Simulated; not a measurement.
A relaxation computed with an electronic-structure code, from input to last step.

```yaml
crystal:
  lattice:
    - [0.0, 3.1321373756, 3.1321373756]
    - [3.1321373756, 0.0, 3.1321373756]
    - [3.1321373756, 3.1321373756, 0.0]
  atoms:
    - { symbol: Si, position: [0.0, 0.0, 0.0] }
    - { symbol: Ru, position: [0.5, 0.5, 0.5] }
    - { symbol: Ru, position: [0.25, 0.25, 0.25] }
    - { symbol: Ru, position: [0.75, 0.75, 0.75] }
basis:
  ecutwfc: 420
kpoints:
  mp_grid: { grid: [6, 6, 6] }
hamiltonian:
  xc: pbe
scf:
  occupations: { method: gaussian, width: 0.1 }
  lower_state_search: "off"
output:
  forces: true
  stress: true
  eigenvalues: true
relax:
  adjacent_minimum: "off"
  f_tol: 0.04
  max_steps: 70
  cell: { stress_tol: 0.4 }
```

```bash
dft run input.yaml --threads 1 --pin off --max-ram 2560MiB --backend cpu --events-out ev --progress --plain --runs-dir out
```

These are results of DFT PBE, scalar-relativistic, plane waves, PAW, not measurements.

Of 5 frames 5 are shown, positions in Å and forces in eV/Å; the SCF threshold varies from step to step. Steps run on the plane waves of an earlier cell, with a Pulay correction in the pressure. The basis is chosen afresh for the last frame, the zero of the energies, and at times for earlier ones too; energy and pressure step there, also at an unchanged geometry.

```xyz
4
Lattice="0.0000 3.1321 3.1321 3.1321 0.0000 3.1321 3.1321 3.1321 0.0000" Properties=species:S:1:pos:R:3:forces:R:3 pbc="T T T" step=1 free_energy_over_end_meV_per_atom=147.28 pressure_GPa=-23.81
Si    0.0000    0.0000    0.0000    0.0000    0.0000    0.0000
Ru    3.1321    3.1321    3.1321    0.0000    0.0000    0.0000
Ru    1.5661    1.5661    1.5661    0.0000    0.0000    0.0000
Ru    4.6982    4.6982    4.6982    0.0000    0.0000    0.0000
4
Lattice="0.0000 2.9794 2.9794 2.9794 0.0000 2.9794 2.9794 2.9794 0.0000" Properties=species:S:1:pos:R:3:forces:R:3 pbc="T T T" step=2 free_energy_over_end_meV_per_atom=8.06 pressure_GPa=7.87
Si    0.0000    0.0000    0.0000    0.0000    0.0000    0.0000
Ru    2.9794    2.9794    2.9794    0.0000    0.0000    0.0000
Ru    1.4897    1.4897    1.4897    0.0000    0.0000    0.0000
Ru    4.4692    4.4692    4.4692    0.0000    0.0000    0.0000
4
Lattice="0.0000 3.0146 3.0146 3.0146 0.0000 3.0146 3.0146 3.0146 0.0000" Properties=species:S:1:pos:R:3:forces:R:3 pbc="T T T" step=3 free_energy_over_end_meV_per_atom=-0.23 pressure_GPa=-1.83
Si    0.0000    0.0000    0.0000    0.0000    0.0000    0.0000
Ru    3.0146    3.0146    3.0146    0.0000    0.0000    0.0000
Ru    1.5073    1.5073    1.5073    0.0000    0.0000    0.0000
Ru    4.5219    4.5219    4.5219    0.0000    0.0000    0.0000
4
Lattice="0.0000 3.0075 3.0075 3.0075 0.0000 3.0075 3.0075 3.0075 0.0000" Properties=species:S:1:pos:R:3:forces:R:3 pbc="T T T" step=4 free_energy_over_end_meV_per_atom=-0.82 pressure_GPa=-0.02
Si    0.0000    0.0000    0.0000    0.0000    0.0000    0.0000
Ru    3.0075    3.0075    3.0075    0.0000    0.0000    0.0000
Ru    1.5038    1.5038    1.5038    0.0000    0.0000    0.0000
Ru    4.5113    4.5113    4.5113    0.0000    0.0000    0.0000
4
Lattice="0.0000 3.0075 3.0075 3.0075 0.0000 3.0075 3.0075 3.0075 0.0000" Properties=species:S:1:pos:R:3:forces:R:3 pbc="T T T" step=5 free_energy_over_end_meV_per_atom=0.00 pressure_GPa=0.03
Si    0.0000    0.0000    0.0000    0.0000    0.0000    0.0000
Ru    3.0075    3.0075    3.0075    0.0000    0.0000    0.0000
Ru    1.5038    1.5038    1.5038    0.0000    0.0000    0.0000
Ru    4.5113    4.5113    4.5113    0.0000    0.0000    0.0000
```

The start puts this composition into another compound's structure type, which needn't suit it. At the end the space group is Fm-3m (tolerance 0.05 Å).

Time: 22 s on 1 thread of Intel(R) Xeon(R) Platinum 8259CL CPU @ 2.50GHz (Skylake/Cascade Lake), on a shared host, peak memory 0.37 GiB.

The k mesh is coarse.